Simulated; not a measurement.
A crystal relaxed with r2SCAN in a PAW code has space group P-4m2 (No. 115) and a = 3.662 Å, c = 5.355 Å.

```
atom  site       x       y       z
   B    1a  0.0000  0.0000  0.0000
  Xx    2g  0.0000  0.5000  0.2140
  Ga    1c  0.5000  0.5000  0.5000
```

r2SCAN gives an indirect gap of 0.78 eV, from Γ to M; the least direct gap is 0.96 eV at Γ. The HSE06 gap is indirect, 1.16 eV (Γ to M), below the direct gap of 1.33 eV at Γ. The PBE gap is indirect, 0.51 eV (Γ to M), below the direct gap of 0.70 eV at Γ. Meshes: r2SCAN 8×8×6, HSE06 6×6×4, PBE 8×8×6. r2SCAN's ε∞ is 11.1 along x and y, 11.5 along z.

Problem. Which element is Xx?
A. Bi
B. As
C. N
D. P

Solution. B. Xx is As: an ordered 4-atom cell of GaBAs₂ on the zincblende lattice (P-4m2). B has 4 As at 2.16 Å; As has 2 B at 2.16 Å and 2 Ga at 2.39 Å; Ga has 4 As at 2.39 Å.

These are computed values for a spin-unpolarised cell that may be hypothetical; none is a measurement.

The runs are scalar-relativistic, without spin-orbit coupling.

The meshes of the hybrids are coarse, so their gaps aren't converged to the digits shown.

Time and hardware: 7 timed runs behind this (inputs of 4 atoms) needed 11 s to 4.8 min of wall time each (median 29 s), on 2 threads of Arm Neoverse V1. Of these: PBE band structure, 11 s; HSE06 single point, 2.5 min. The times give a sense of scale, and aren't a controlled comparison. The hosts were shared with other jobs. The program was a development build.
